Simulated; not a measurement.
A relaxed cell of RbHg2Br2 is given with its symmetry left out. The cell was found from a structure generator's guess, not taken from experiment.

The calculation used an electronic-structure code, DFT PBE, scalar-relativistic, plane waves, PAW. Cutoff 420 eV, Γ-centred mesh, Gaussian smearing, no spin polarisation.

```yaml
crystal:
  lattice:
    - [4.34659, 0.00000, 0.00000]
    - [0.00000, 4.34659, 0.00000]
    - [0.00000, 0.00000, 10.17568]
  atoms:
    - { symbol: Rb, position: [0.50000, 0.50000, 0.63242] }
    - { symbol: Hg, position: [0.00000, 0.50000, 0.20027] }
    - { symbol: Hg, position: [0.50000, 0.00000, 0.20027] }
    - { symbol: Br, position: [0.00000, 0.00000, 0.50037] }
    - { symbol: Br, position: [0.50000, 0.50000, 0.96359] }
```

Formation energies are uncorrected and refer to the elements' standard structures at the same level. The references include crystalline Br and crystalline Hg.

Task: Find its symmetry and describe it.

Result: P4mm (No. 99). Conventional cell: a = 4.347 Å, c = 10.176 Å. Around Rb lie 5 Br at 3.35–3.37 Å; Hg has 4 Hg at 3.07 Å, 2 Br at 3.24 Å and 2 Br at 3.75 Å; Br on its first site has 4 Rb at 3.35 Å, 4 Hg at 3.75 Å and 4 Br at 4.35 Å; Br on its second site is surrounded by 4 Hg at 3.24 Å and 1 Rb at 3.37 Å.

Task: What is its formation energy per atom?

Result: −0.70 eV/atom. It lies below the elements, which doesn't yet make it stable against other compounds or structures.

Task: Is it a metal?

Result: Yes, bands cross the Fermi level on the 10×10×4 mesh.

The last run used a 10×10×4 mesh (in the run's order of axes) for its 5-atom cell and Gaussian smearing of 0.10 eV. These runs have no spin–orbit coupling, which can matter for Hg. An odd number of electrons in the primitive cell allows no gap without spin; a larger cell or a magnetic state could open one. The reference form of Br is held partly by dispersion forces, which this level lacks. Symmetry constrained the relaxation, so the result can be a saddle point.

Wall time of the runs, where recorded: PBE single point (10 atoms), 17 s; PBE cell relaxation (2 runs, 5 to 10 atoms), 2.5 to 4.1 min each. They ran on one thread of Arm Neoverse V2. Launch command: `dft run input.yaml --threads 1 --pin off --max-ram 2560MiB --backend cpu --events-out ev --progress --plain --runs-dir out`. Each time covers all that its run computed. The hosts were shared, and the program was a development build.
